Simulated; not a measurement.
Li2BrF as one 4-atom ordering (P4/mmm) on the rocksalt lattice at its r2SCAN geometry, run in a plane-wave code at 2 levels of theory. No magnetic order and no zero-point or thermal motion; the cell was built from a prototype and may be hypothetical.

The PBE+SOC input:
```yaml
crystal:
  lattice:
    - [3.5524599007, 0.0, 0.0]
    - [0.0, 3.5524599007, 0.0]
    - [0.0, 0.0, 4.82328988]
  atoms:
    - { symbol: F, position: [0.0, 0.0, 0.0] }
    - { symbol: Li, position: [0.0, 0.0, 0.5] }
    - { symbol: Br, position: [0.5, 0.5, 0.5] }
    - { symbol: Li, position: [0.5, 0.5, 0.0] }
kpoints:
  mp_grid: { grid: [8, 8, 6] }
  band_path:
    path:
      - [0.0, 0.0, 0.0]
      - [0.0, 0.5, 0.0]
      - [0.5, 0.5, 0.0]
      - [0.0, 0.0, 0.5]
      - [0.0, 0.5, 0.5]
      - [0.5, 0.5, 0.5]
    npoints: 1
hamiltonian:
  xc: pbe
scf:
  occupations: { method: fixed }
  n_extra_bands: 10
magnetization:
  noncollinear: true
  spin_orbit: true
output:
  forces: true
  stress: true
  eigenvalues: true
```

Main results, then, where recorded, the levels near the gap in eV from the Fermi energy (columns number the bands from 0), one row a point of the path (Γ, X, M, Z, R, A):
```
Crystal: 4 atoms, lattice volume = 60.870 Å³
Symmetry: 16 space group operations + 16 with time reversal
Magnetic group: BNS 123.340 (UNI 1000)
```
```
Basis set: ecut = 420 eV, 1181 PW (Γ)
Bands: 30, of which v1, the nominal top of the filled ones, is band 20 counted from 1 (19 counted from 0)
k-points: 60 of 384
Free energy (F): -4006.435909 eV
Fermi energy:    1.641764 eV
--- Stress (GPa, compression-positive) ---
        0.982489       0.000000       0.000000
        0.000000       0.982489       0.000000
        0.000000       0.000000       1.038911
  P = ⅓ Tr σ = 1.0013 GPa (10.013 kbar)
```
```tsv
band_12	band_13	band_14	band_15	band_16	band_17	band_18	band_19	band_20	band_21	band_22	band_23	band_24	band_25
-1.234	-1.234	-0.601	-0.601	-0.297	-0.297	-0.113	-0.113	5.532	5.532	8.267	8.267	8.483	8.483
-1.556	-1.556	-1.418	-1.418	-0.885	-0.885	-0.071	-0.071	7.513	7.513	8.405	8.405	8.467	8.467
-1.447	-1.447	-1.268	-1.268	-1.091	-1.091	-1.083	-1.083	7.383	7.383	9.168	9.168	9.175	9.175
-1.006	-1.006	-0.970	-0.970	-0.721	-0.721	-0.403	-0.403	7.919	7.919	8.314	8.314	8.639	8.639
-0.875	-0.875	-0.753	-0.753	-0.479	-0.479	0.000	0.000	5.488	5.488	7.454	7.454	9.297	9.297
-1.640	-1.640	-1.606	-1.606	-1.243	-1.243	-1.235	-1.235	7.973	7.973	7.980	7.980	8.219	8.219
```

The PBE+SOC gap is direct at R: 5.49 eV.

Q: In the first input these blocks are replaced (the band path and keys that only write files left aside):
```yaml
kpoints:
  mp_grid: { grid: [6, 6, 4] }
hamiltonian:
  xc: hse06
scf:
  occupations: { method: fixed }
  n_extra_bands: 5
```
(magnetization left out)
What comes out?

A:
```
Basis set: ecut = 420 eV, 1181 PW (Γ)
Bands: 15, of which v1, the nominal top of the filled ones, is band 10 counted from 1 (9 counted from 0)
k-points: 30 of 144
Exchange kernel: α = 0.2500, screened, ω = 0.2079 Å⁻¹, Wigner–Seitz truncation, v(0) = 1045.6404 eV·Å³, q-mesh 6×6×4
hybrid outer 1: dexx = +5.419e-3 eV, tail = 2.01e-5 eV
hybrid outer 2: dexx = +3.020e-7 eV, tail = 8.94e-9 eV, Δε = 3.05e-3 eV
Free energy (F): -4008.010092 eV
Fermi energy:    0.720712 eV
--- Stress (GPa, compression-positive) ---
        0.177252       0.000000       0.000000
        0.000000       0.177252       0.000000
        0.000000       0.000000       0.128172
  P = ⅓ Tr σ = 0.1609 GPa (1.609 kbar)
```
```tsv
band_6	band_7	band_8	band_9	band_10	band_11	band_12
-1.795	-0.902	-0.347	-0.347	6.897	9.540	9.877
-2.035	-1.927	-1.507	-0.043	8.889	9.783	9.936
-1.891	-1.590	-1.590	-1.485	8.734	10.496	10.496
-1.609	-1.609	-0.559	-0.559	9.350	9.773	9.933
-1.494	-1.221	-0.737	0.000	6.794	8.821	10.750
-2.240	-2.240	-1.867	-1.301	9.346	9.346	9.602
```
With HSE06 the gap is 6.79 eV and direct, at R. The mean stress, +0.2 GPa, is small, and the program warns that its thresholds are loose for a hybrid's stress.

The hybrids run on coarser meshes, which limits their stresses and small splittings of levels.

Totals of different functionals, or with and without spin-orbit coupling, can't be compared.

Only the levels marked +SOC include spin-orbit coupling.

The meshes of the hybrids are coarse, so their gaps aren't converged to the digits shown.

Cost: 5 timed runs behind this (inputs of 4 atoms) needed 2.6 to 53 s of wall time each (median 12 s), on 2 threads (processor not recorded). For example: PBE band structure, 2.6 s; r2SCAN relaxation, 9.9 s; PBE relaxation, 18 s; HSE06 single point, 53 s. The times give a sense of scale, and aren't a controlled comparison. The program was a development build.
